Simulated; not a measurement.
SrZrO₃ on the sites of the cubic perovskite structure (relaxed group Pm-3m) at its r2SCAN geometry, run in a PAW code at 3 levels of theory. (Calculated; non-magnetic; the phase may be known or hypothetical.)

The PBE+SOC input:
```yaml
crystal:
  lattice:
    - [4.1476632313, 0.0, 0.0]
    - [0.0, 4.1476632313, 0.0]
    - [0.0, 0.0, 4.1476632313]
  atoms:
    - { symbol: Sr, position: [0.0, 0.0, 0.0] }
    - { symbol: Zr, position: [0.5, 0.5, 0.5] }
    - { symbol: O, position: [0.5, 0.0, 0.5] }
    - { symbol: O, position: [0.5, 0.5, 0.0] }
    - { symbol: O, position: [0.0, 0.5, 0.5] }
kpoints:
  mp_grid: { grid: [6, 6, 6] }
  band_path:
    path: [[0.0, 0.0, 0.0], [0.0, 0.5, 0.0], [0.5, 0.5, 0.0], [0.5, 0.5, 0.5]]
    npoints: 1
hamiltonian:
  xc: pbe
scf:
  occupations: { method: fixed }
  n_extra_bands: 10
magnetization:
  noncollinear: true
  spin_orbit: true
output:
  forces: true
  stress: true
  eigenvalues: true
```

Main results, then, where recorded, the levels near the gap in eV from the Fermi energy (columns number the bands from 0), one row a point of the path (Γ, X, M, R):
```
Crystal: 5 atoms, lattice volume = 71.353 Å³
Symmetry: 48 space group operations + 48 with time reversal
Magnetic group: BNS 221.93 (UNI 1595)
```
```
Basis set: ecut = 420 eV, 1365 PW (Γ)
k-points: 20 of 216
SCF converged after 8 iterations
Free energy (F): -9440.619549 eV
Fermi energy:    9.043735 eV
--- Stress (GPa, compression-positive) ---
        2.796571       0.000000       0.000000
        0.000000       2.796571       0.000000
        0.000000       0.000000       2.796571
  P = ⅓ Tr σ = 2.7966 GPa (27.966 kbar)
```
```tsv
band_30	band_31	band_32	band_33	band_34	band_35	band_36	band_37	band_38	band_39	band_40	band_41	band_42	band_43	band_44	band_45
-1.010	-1.010	-0.994	-0.994	-0.374	-0.374	-0.252	-0.252	-0.252	-0.252	3.336	3.336	3.336	3.336	3.408	3.408
-1.875	-1.875	-1.820	-1.820	-1.629	-1.629	-0.488	-0.488	-0.385	-0.385	3.788	3.788	5.852	5.852	5.917	5.917
-2.391	-2.391	-1.414	-1.414	-1.412	-1.412	-0.740	-0.740	-0.074	-0.074	5.853	5.853	5.902	5.902	6.604	6.604
-3.409	-3.409	-3.409	-3.409	-0.018	-0.018	0.000	0.000	0.000	0.000	6.122	6.122	6.122	6.122	6.131	6.131
```

The PBE+SOC gap is indirect, 3.34 eV (R to Γ), below the direct gap of 3.59 eV at Γ.

**Question.** Another run on the same cell gave
```
Basis set: ecut = 500 eV, 1839 PW (Γ)
k-points: 20 of 216
SCF converged after 7 iterations
Free energy (F): -9465.812646 eV
Fermi energy:    8.712382 eV
--- Stress (GPa, compression-positive) ---
       -0.032631       0.000000       0.000000
        0.000000      -0.032631       0.000000
        0.000000       0.000000      -0.032631
  P = ⅓ Tr σ = -0.0326 GPa (-0.326 kbar)
```
```tsv
band_15	band_16	band_17	band_18	band_19	band_20	band_21	band_22
-1.034	-1.034	-0.313	-0.313	-0.313	3.903	3.903	3.903
-1.866	-1.866	-1.638	-0.460	-0.460	4.325	6.431	6.431
-2.381	-1.434	-1.434	-0.766	-0.066	6.428	6.428	7.191
-3.461	-3.461	0.000	0.000	0.000	6.795	6.795	6.795
```
Which level of theory and mesh gave it?

**Answer.** It is r2SCAN, on 6×6×6; the blocks that differ from the first input, but for the band path:
```yaml
hamiltonian:
  xc: r2scan
scf:
  occupations: { method: fixed }
  n_extra_bands: 5
```
(magnetization left out)
The r2SCAN gap is indirect, 3.90 eV (R to Γ), below the direct gap of 4.22 eV at Γ. The mean stress is close to zero (-0.03 GPa).

**Question.** Another run on the same cell gave
```
Basis set: ecut = 420 eV, 1365 PW (Γ)
k-points: 10 of 64
hybrid outer 1: dexx = +2.826e-2 eV, tail = 4.59e-5 eV
hybrid outer 2: dexx = +1.474e-6 eV, tail = 1.58e-8 eV, Δε = 1.84e-3 eV
hybrid SCF converged: 2 outer / 10 inner (+2 warm-up)
Free energy (F): -9443.496674 eV
Fermi energy:    7.624030 eV
--- Stress (GPa, compression-positive) ---
       -1.275332       0.000000       0.000000
        0.000000      -1.275332       0.000000
        0.000000       0.000000      -1.275332
  P = ⅓ Tr σ = -1.2753 GPa (-12.753 kbar)
```
```tsv
band_15	band_16	band_17	band_18	band_19	band_20	band_21	band_22
-1.084	-1.084	-0.397	-0.397	-0.397	5.617	5.617	5.617
-2.035	-2.035	-1.730	-0.567	-0.567	6.083	8.374	8.374
-2.540	-1.541	-1.541	-0.944	-0.071	8.366	8.366	9.083
-3.708	-3.708	0.000	0.000	0.000	8.524	8.524	8.524
```
Which level of theory and mesh gave it?

**Answer.** It is PBE0, judged by the exchange loop and the size of the gap (a near hybrid could fit too), on 4×4×4; the blocks that differ from the first input, but for the band path:
```yaml
kpoints:
  mp_grid: { grid: [4, 4, 4] }
hamiltonian:
  xc: pbe0
scf:
  occupations: { method: fixed }
  n_extra_bands: 5
```
(magnetization left out)
PBE0 gives an indirect gap of 5.62 eV, from R to Γ; the least direct gap is 6.01 eV at Γ. The mean pressure is -1.3 GPa (compression positive), so PBE0 would shrink the cell's volume. The stress of a hybrid is loosely converged here.

Small level splittings and stresses of the hybrids carry the error of their coarser meshes.

Totals of different functionals, or with and without spin-orbit coupling, can't be compared.

Only the levels marked +SOC include spin-orbit coupling.

The meshes of the hybrids are coarse, so their gaps aren't converged to the digits shown.

Run times: 6 timed runs behind this (inputs of 5 atoms) took 1.8 to 42 s of wall time each (median 5.5 s), on 2 threads of AMD EPYC 7R13 (Zen 3), plus one NVIDIA H100 GPU for 2 of the runs. Among them: PBE band structure, 1.8 s on 2 threads; r2SCAN single point, 2.4 s on 2 threads; PBE relaxation, 4.8 s on 2 threads; r2SCAN relaxation, 6.3 s on 2 threads; PBE0 single point, 42 s on one NVIDIA H100 GPU, with 2 threads. The times give a sense of scale, and aren't a controlled comparison. The hosts were shared, and the program was a development build.
